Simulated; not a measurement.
Below is a relaxed structure of LiSe₃. The cell was found from a structure generator's guess, not taken from experiment.

These are results of an electronic-structure code, DFT PBE, scalar-relativistic, plane waves, PAW, not measurements. Cutoff 420 eV, Γ-centred mesh, Gaussian smearing, no spin polarisation.

```xyz
4
Lattice="2.4795 1.4315 4.4901 -2.4795 1.4315 4.4901 0.0000 -2.8631 4.4901" Properties=species:S:1:pos:R:3 pbc="T T T"
Li    0.0000    0.0000    0.0000
Se    0.0000    0.0000   10.9484
Se    0.0000    0.0000    2.5220
Se    0.0000    0.0000    6.7352
```

Formation energies are uncorrected and refer to the elements' standard structures at the same level.

Task: What space group does it have?

Result: R-3m (No. 166). Conventional cell: a = 4.959 Å, c = 13.470 Å. Li is surrounded by 2 Se at 2.52 Å; around Se on a site of symmetry 3m lie 1 Li at 2.52 Å and 6 Se at 2.88–2.92 Å; Se on a site of symmetry -3m is surrounded by 6 Se at 2.88 Å.

Task: What is its formation energy per atom?

Result: −0.09 eV/atom. A negative formation energy is needed for stability but isn't enough: competing phases decide.

Task: Is it a metal?

Result: Yes, bands cross the Fermi level on the 12×12×12 mesh.

The last run used a 12×12×12 mesh for its 4-atom cell and Gaussian smearing of 0.10 eV. An odd number of electrons in the primitive cell allows no gap without spin; a larger cell or a magnetic state could open one. The reference form of Se is held partly by dispersion forces, which this level lacks. A structure relaxed within its symmetry needn't be a true minimum.

Wall-clock times with 4 atoms in the input, where recorded: PBE single point, 9.5 s; PBE cell relaxation (2 runs), 85 s to 5.3 min each. They ran on one thread of Intel Xeon at 2.5 GHz (Skylake/Cascade Lake). Launch command: `dft run input.yaml --threads 1 --pin off --max-ram 2560MiB --backend cpu --events-out ev --progress --plain --runs-dir out`. This isn't a like-for-like benchmark. The hosts were shared, and the program was a development build.
